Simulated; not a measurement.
HgSe, 2 atoms in the cell. It takes space group Cm (No. 8, monoclinic). Conventional cell: a = 5.786 Å, b = 3.434 Å, c = 5.949 Å, α = 90.00°, β = 102.49°, γ = 90.00°. Hg (site symmetry m) has 3 Se at 3.24 to 3.34 Å and 6 Hg at 3.36 to 3.43 Å as nearest neighbours. Around Se (site symmetry m) lie 3 Hg at 3.24 to 3.34 Å and 6 Se at 3.36 to 3.43 Å. The cell was built by a generator and needn't be a form met in nature. The cell isn't the ideal one: as made, not relaxed: species swapped into the InPb type (Cm, No. 8).

* Program: an electronic-structure code
* Task: single point
* Functional: PBE
* Potentials or basis: built-in PAW
* Cutoff: 420 eV (not typed: the program's choice for these potentials)
* k mesh: 9 × 9 × 5
* Occupations: fermi-dirac, width 0.05 eV
* Spin: no spin polarisation

Potentials or basis: built-in PAW.

Command:

```sh
$ dft run input.yaml --threads 2 --pin off --max-ram 5632MiB --backend cpu --events-out ev --progress --plain --runs-dir out
```

Hardware: 2 threads of Arm Neoverse V2, with other jobs on the host.

Q: Estimate the wall time of this run.

A: Run time: 5 s on 2 threads of Arm Neoverse V2, with other jobs on the host, peak memory 0.43 GiB. Counts: scf iterations 7, plane waves 1143, k points 115, bands 22.
